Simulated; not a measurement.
An ordered 4-atom cell of Ga2PN on the zincblende lattice (R3m): a relaxation of cell and atoms in a PAW code (PBE). The starting cell was estimated from covalent radii.

```yaml
crystal:
  lattice:
    - [1.6636526085, 0.9605102813, 5.4334666667]
    - [-1.6636526085, 0.9605102813, 5.4334666667]
    - [0.0, -1.9210205627, 5.4334666667]
  atoms:
    - { symbol: "N", position: [0.0, 0.0, 0.0] }
    - { symbol: P, position: [0.5, 0.5, 0.5] }
    - { symbol: Ga, position: [0.625, 0.625, 0.625] }
    - { symbol: Ga, position: [0.125, 0.125, 0.125] }
kpoints:
  mp_grid: { grid: [8, 8, 8] }
hamiltonian:
  xc: pbe
scf:
  occupations: { method: fermi_dirac, width: 0.02 }
relax:
  f_tol: 0.005
  cell: {}
```

The trajectory has 9 recorded frames, each with fractional positions and then forces in eV/Å along x, y and z. The last, and any step after a large change of cell, is solved on a basis re-selected at its cell; pressure is positive in compression.

Step 1: energy 0.0 meV/atom from step 1, largest force component 5.545 eV/Å, pressure +43.05 GPa; a = 5.763 Å, b = 5.763 Å, c = 5.763 Å, α = 33.56°, β = 33.56°, γ = 33.56°
```
N  0.0000 0.0000 0.0000     0.000   0.000   0.154
P  0.5000 0.5000 0.5000     0.000   0.000  -0.371
Ga 0.6250 0.6250 0.6250     0.000   0.000   5.545
Ga 0.1250 0.1250 0.1250     0.000   0.000  -5.328
```

Step 2: energy -518.7 meV/atom from step 1, largest force component 1.056 eV/Å, pressure +9.33 GPa; a = 6.013 Å, b = 6.013 Å, c = 6.013 Å, α = 33.74°, β = 33.74°, γ = 33.74°
```
N  0.9981 0.9981 0.9981     0.000   0.000   0.561
P  0.5013 0.5013 0.5013     0.000   0.000   0.178
Ga 0.6352 0.6352 0.6352     0.000   0.000   0.317
Ga 0.1153 0.1153 0.1153     0.000   0.000  -1.056
```

Step 3: energy -553.0 meV/atom from step 1, largest force component 0.233 eV/Å, pressure +1.98 GPa; a = 6.237 Å, b = 6.237 Å, c = 6.237 Å, α = 32.66°, β = 32.66°, γ = 32.66°
```
N  0.0003 0.0003 0.0003     0.000   0.000   0.160
P  0.5026 0.5026 0.5026     0.000   0.000  -0.217
Ga 0.6348 0.6348 0.6348     0.000   0.000   0.233
Ga 0.1123 0.1123 0.1123     0.000   0.000  -0.176
```

Question: How does the relaxation go on, and where does it end?

Answer:
Step 4: energy -557.0 meV/atom from step 1, largest force component 0.073 eV/Å, pressure +0.14 GPa; a = 6.215 Å, b = 6.215 Å, c = 6.215 Å, α = 33.19°, β = 33.19°, γ = 33.19°
```
N  0.0007 0.0007 0.0007     0.000   0.000  -0.014
P  0.5014 0.5014 0.5014     0.000   0.000  -0.022
Ga 0.6353 0.6353 0.6353     0.000   0.000   0.073
Ga 0.1126 0.1126 0.1126     0.000   0.000  -0.036
```

Step 5: energy -557.0 meV/atom from step 1, largest force component 0.029 eV/Å, pressure +0.05 GPa; a = 6.217 Å, b = 6.217 Å, c = 6.217 Å, α = 33.18°, β = 33.18°, γ = 33.18°
```
N  0.0007 0.0007 0.0007     0.000   0.000  -0.016
P  0.5014 0.5014 0.5014     0.000   0.000  -0.020
Ga 0.6355 0.6355 0.6355     0.000   0.000   0.029
Ga 0.1124 0.1124 0.1124     0.000   0.000   0.007
```

Step 6: energy -557.0 meV/atom from step 1, largest force component 0.003 eV/Å, pressure -0.01 GPa; a = 6.220 Å, b = 6.220 Å, c = 6.220 Å, α = 33.16°, β = 33.16°, γ = 33.16°
```
N  0.0007 0.0007 0.0007     0.000   0.000   0.001
P  0.5014 0.5014 0.5014     0.000   0.000  -0.003
Ga 0.6356 0.6356 0.6356     0.000   0.000   0.002
Ga 0.1124 0.1124 0.1124     0.000   0.000   0.001
```

Step 7: energy -567.7 meV/atom from step 1, largest force component 0.010 eV/Å, pressure +0.84 GPa; a = 6.220 Å, b = 6.220 Å, c = 6.220 Å, α = 33.16°, β = 33.16°, γ = 33.16°
```
N  0.0007 0.0007 0.0007     0.000   0.000  -0.010
P  0.5014 0.5014 0.5014     0.000   0.000  -0.002
Ga 0.6356 0.6356 0.6356     0.000   0.000   0.002
Ga 0.1124 0.1124 0.1124     0.000   0.000   0.010
```

Step 8: energy -567.9 meV/atom from step 1, largest force component 0.004 eV/Å, pressure +0.02 GPa; a = 6.239 Å, b = 6.239 Å, c = 6.239 Å, α = 33.14°, β = 33.14°, γ = 33.14°
```
N  0.0008 0.0008 0.0008     0.000   0.000  -0.001
P  0.5013 0.5013 0.5013     0.000   0.000  -0.003
Ga 0.6355 0.6355 0.6355     0.000   0.000   0.004
Ga 0.1124 0.1124 0.1124     0.000   0.000   0.000
```

Step 9: energy -568.1 meV/atom from step 1, largest force component 0.004 eV/Å, pressure +0.02 GPa; a = 6.239 Å, b = 6.239 Å, c = 6.239 Å, α = 33.14°, β = 33.14°, γ = 33.14°
```
N  0.0008 0.0008 0.0008     0.000   0.000  -0.001
P  0.5013 0.5013 0.5013     0.000   0.000  -0.003
Ga 0.6355 0.6355 0.6355     0.000   0.000   0.004
Ga 0.1124 0.1124 0.1124     0.000   0.000   0.000
```

In 7 steps the volume changed by +24.0 %; between the first SCF and the last, each on a basis chosen for its cell, the energy fell by 568 meV an atom. At the end: space group R3m (No. 160), trigonal; a = 3.559 Å, c = 17.672 Å in the conventional setting, 16.15 Å³ an atom. Around N lie 4 Ga at 1.97–2.13 Å; around P lie 4 Ga at 2.28–2.37 Å; around Ga lie 3 N at 2.13 Å and 1 P at 2.37 Å; around Ga lie 1 N at 1.97 Å and 3 P at 2.28 Å.

Command: `dft run input.yaml --threads 2 --pin off --max-ram 2211MiB --backend cpu --events-out ev --progress --plain --runs-dir out`.

Spin-unpolarised throughout. Whether this structure exists isn't addressed.

Where bands overlap the cell is a metal at that level, and these k meshes limit energies, forces and stress. Overlaps of a few tenths of an eV in semilocal functionals can be an artefact that a hybrid or GW lifts.

Wall times with 4 atoms in the input: PBE band structure, 4.1 s; PBE relaxation, 20 s. They ran on 2 threads (processor not recorded). This isn't a like-for-like benchmark. The program was a development build.
